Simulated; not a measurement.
# Structure types of GaP compared at 70 GPa

Structure types of GaP are relaxed in primitive cells with their symmetry kept at 70 GPa, on PAW files; LAPW relaxes the small cells further and takes the PAW cell for the others (marked *). The enthalpy is E + pV at zero temperature, without zero-point motion. Only the types listed were tried, and differences under about 5 meV/atom are mesh noise. The real phase may be another.

Level of theory: DFT with PBE, scalar-relativistic, in the program; Fermi–Dirac smearing of 0.1 eV, no spin polarisation. LAPW: all electrons, basis error target 0.5 meV/atom; PAW: frozen-core files, cutoff 420 eV.

k meshes: rocksalt 16×16×16, CsCl 16×16×16, zincblende 14×14×14, wurtzite 11×11×6, NiAs 12×12×7.

```
start type            ends as          a, b, c (Å)  V (Å³/atom)  H − H(lowest), LAPW (meV/atom)
  rocksalt    rocksalt, Fm-3m  4.581, 4.581, 4.581        12.02                             0.0
      CsCl        CsCl, Pm-3m  2.824, 2.824, 2.824        11.26                            10.9
zincblende  zincblende, F-43m  4.833, 4.833, 4.833        14.11                               ?
 wurtzite*   wurtzite, P6_3mc  3.372, 3.372, 5.721        14.08                           740.3
     NiAs*     NiAs, P6_3/mmc  3.131, 3.131, 5.674        12.04                               ?
```

Give the missing entry: row "zincblende", column "H − H(lowest), LAPW (meV/atom)".

739.1.

What belongs in the row "NiAs*", column "H − H(lowest), LAPW (meV/atom)"?

75.1.

Split the lead of rocksalt over CsCl into energy and pV.

For CsCl less rocksalt: ΔE = +343.3 meV/atom, and p·ΔV = 70 GPa × -0.7608 Å³ × 6.242 meV/(GPa·Å³) = -332.4 meV/atom, together 10.9 meV/atom. rocksalt wins by its internal energy, though it is the less dense.

Would CsCl gain on rocksalt at higher pressure?

Yes: dH/dp = V, and its volume is smaller by 0.76 Å³/atom. Held constant, that would close the gap after about 2.3 GPa more, a rough figure, since the volume difference changes with pressure.

Run times: 10 timed runs behind this (inputs of 2 to 4 atoms) took 11 s to 2.8 min of wall time each (median 56 s), on one thread of Arm Neoverse V1. Launch command: `dft run input.yaml --threads 1 --pin off --max-ram 3584MiB --backend cpu --events-out ev --progress --plain --runs-dir out`. The hosts were shared with other jobs. The program was a development build.
